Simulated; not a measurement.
A simulated pattern of a form of TaH. Kinematic powder pattern with Cu Kα radiation (1.5418 Å), neutral-atom form factors and the Lorentz–polarisation factor, no thermal motion; peaks from 8° to 90° over 1 % of the strongest.

```csv
2θ (°),d (Å),I (%)
36.62,2.454,100
36.83,2.440,24
37.19,2.417,24
52.15,1.754,9.1
53.34,1.718,17
65.54,1.424,9.4
65.78,1.420,9.3
66.20,1.412,18
66.68,1.403,18
77.84,1.227,11
78.36,1.220,2.8
79.25,1.209,2.8
88.29,1.107,8.7
```

The cell is a computed one, relaxed with DFT PBE, scalar-relativistic, plane waves, PAW, from a structure search; it needn't be the ground state.

Problem. Which cell and structure give it?

Solution. Space group Cccm (No. 66), orthorhombic, a = 3.508 Å, b = 4.835 Å, c = 4.881 Å. Ta has 4 H at 1.93 Å and 8 Ta at 2.99–3.01 Å; around H lie 4 Ta at 1.93 Å.

```cif
data_structure
_symmetry_space_group_name_H-M 'Cccm'
_symmetry_Int_Tables_number 66
_cell_length_a 3.5079
_cell_length_b 4.8349
_cell_length_c 4.8809
_cell_angle_alpha 90.000
_cell_angle_beta 90.000
_cell_angle_gamma 90.000
_cell_volume 82.78
loop_
_atom_site_label
_atom_site_type_symbol
_atom_site_symmetry_multiplicity
_atom_site_Wyckoff_symbol
_atom_site_fract_x
_atom_site_fract_y
_atom_site_fract_z
_atom_site_occupancy
Ta1 Ta 4 f 0.25000 0.75000 0.00000 1
H1 H 4 a 0.00000 0.00000 0.75000 1
```

This is the computed cell; others can give like lines, and the light atoms scatter too little for the pattern to fix their sites.

Run time: one of the runs behind this, the PBE cell relaxation (4 atoms in its input), needed 44 s (wall time) on one thread of Intel Xeon Platinum 8259CL (Skylake/Cascade Lake), with a peak memory of 0.48 GiB. The command was `dft run input.yaml --threads 1 --pin off --max-ram 2560MiB --backend cpu --events-out ev --progress --plain --runs-dir out`. The host was shared with other jobs. The program was a development build.
